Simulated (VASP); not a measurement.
Here is a VASP 6.6.1 calculation.

Contents of INCAR:

```
ALGO     = Fast           # electronic algorithm
EDIFF    = 1E-4           # SCF threshold, eV
EDIFFG   = -0.08          # ionic threshold
ENCUT    = 520            # plane-wave cutoff, eV
GGA      = PE             # functional
IBRION   = 2              # ionic algorithm
ISIF     = 3              # what is computed and relaxed
ISMEAR   = 0              # smearing method
LASPH    = T              # aspherical terms in the spheres
LCHARG   = F              # write CHGCAR
LREAL    = F              # projectors in reciprocal space
LWAVE    = F              # write WAVECAR
NELM     = 60             # most SCF steps
NSW      = 24             # ionic steps
PREC     = Normal         # precision mode
SIGMA    = 0.15           # smearing width, eV
```

KPOINTS

```
k-points
0
Gamma
  4 4 3
```

File POSCAR:

```
MgZn2O3
1.0
    4.3001507200      0.0000000000      0.0000000000
   -2.1500753600      3.7240397600      0.0000000000
    0.0000000000      0.0000000000      4.7859577900
Mg Zn O
1 2 3
Direct
    0.0000000000      0.0000000000      0.0000000000
    0.6666666700      0.3333333300      0.2758095700
    0.6666666700      0.3333333300      0.7241904300
    0.5038967200      0.4961032800      0.5000000000
    0.5038967200      0.0077934400      0.5000000000
    0.9922065600      0.4961032800      0.5000000000
```

Potentials or basis: VASP PAW PBE potentials, release 64 (Mg, Zn, O).

Command:

```bash
$ cat potpaw_PBE.64/Mg/POTCAR potpaw_PBE.64/Zn/POTCAR potpaw_PBE.64/O/POTCAR > POTCAR
$ mpirun -np 1 vasp_std > vasp.out
```

(1) What does it give for the space group after relaxing (to 0.05 Å)?

(2) Predict the relaxed cell.

(3) Estimate the band gap on the k mesh.

## Answers

(1) P-6m2 (No. 187).

(2) a = 4.740 Å, b = 4.740 Å, c = 4.902 Å, α = 90.00°, β = 90.00°, γ = 120.00°.

(3) none (metal or under the smearing width).

Caveat: the k mesh is coarse (spacing up to 0.44 Å⁻¹), so the values aren't converged.

Cost: the PBE cell relaxation behind this (6 atoms in its input) took 2.9 min of wall time on one MPI rank of Intel Xeon Platinum 8488C (Sapphire Rapids). The host was shared, so the time is rough.
